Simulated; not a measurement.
Computed with an electronic-structure code, DFT PBE, scalar-relativistic, plane waves, PAW. Settings: cutoff 420 eV, Γ-centred meshes spaced at most about 0.3 Å⁻¹, and about 0.25 Å⁻¹ or finer for metals (2π included), Gaussian smearing. Spin is collinear.

Temperature and zero-point effects are left out.

Two relaxed structures of RuBrCl3:

A. (parallel moments up to 0.6 μB)

```
Ru Cl Br
1.0
     4.54489    0.00000    0.00000
     0.00000    4.54489    0.00000
     0.00000    0.00000    7.16629
Ru Cl Br
1 3 1
Direct
  0.50000 0.50000 0.63782
  0.00000 0.50000 0.56279
  0.50000 0.00000 0.56279
  0.50000 0.50000 0.94441
  0.00000 0.00000 0.06479
```

B. (parallel moments up to 1.0 μB, with smaller opposite ones on Br)

```
Ru Br Cl
1.0
     4.78572    0.00000    0.00000
     0.00000    4.78572    0.00000
     0.00000    0.00000    4.78572
Ru Br Cl
1 1 3
Direct
  0.00000 0.00000 0.00000
  0.50000 0.50000 0.50000
  0.50000 0.00000 0.00000
  0.00000 0.50000 0.00000
  0.00000 0.00000 0.50000
```

Problem. Which is lower in energy, and by how much?

Solution. A is lower, by 74 meV/atom. A has space group P4mm (No. 99), 29.6 Å³/atom and no gap on its mesh; B has the cubic perovskite type, space group Pm-3m (No. 221), 21.9 Å³/atom and no gap. Counting Br or Cl atoms around Ru (for each partner element, those within 1.25 times its shortest distance or 1.15 times the sum of covalent radii, where it is the nearest in units of that sum or under 1.3), A has Ru 5 and B has Ru 6. In A, around Ru lie 1 Cl at 2.20 Å and 4 Cl at 2.34 Å; around Cl on a site of symmetry 2mm lie 2 Ru at 2.34 Å; Br is surrounded by 4 Cl at 3.33 Å (long contacts); 1 more site not described. In B, Ru has 6 Cl at 2.39 Å; Br is surrounded by 12 Cl at 3.38 Å (long contacts); Cl is surrounded by 2 Ru at 2.39 Å, 4 Br at 3.38 Å and 8 Cl at 3.38 Å. Both come from invented guesses.

No dispersion correction is applied, so the spacing and binding between layers, chains or molecules are poorly described (P4mm), and this can change margins and order among such cells. The magnetic state reached may not be the lowest. Cells relaxed within their symmetry can be saddle points. Some structure types and database cells were kept out of the candidates from the start, so a known form may be missing.
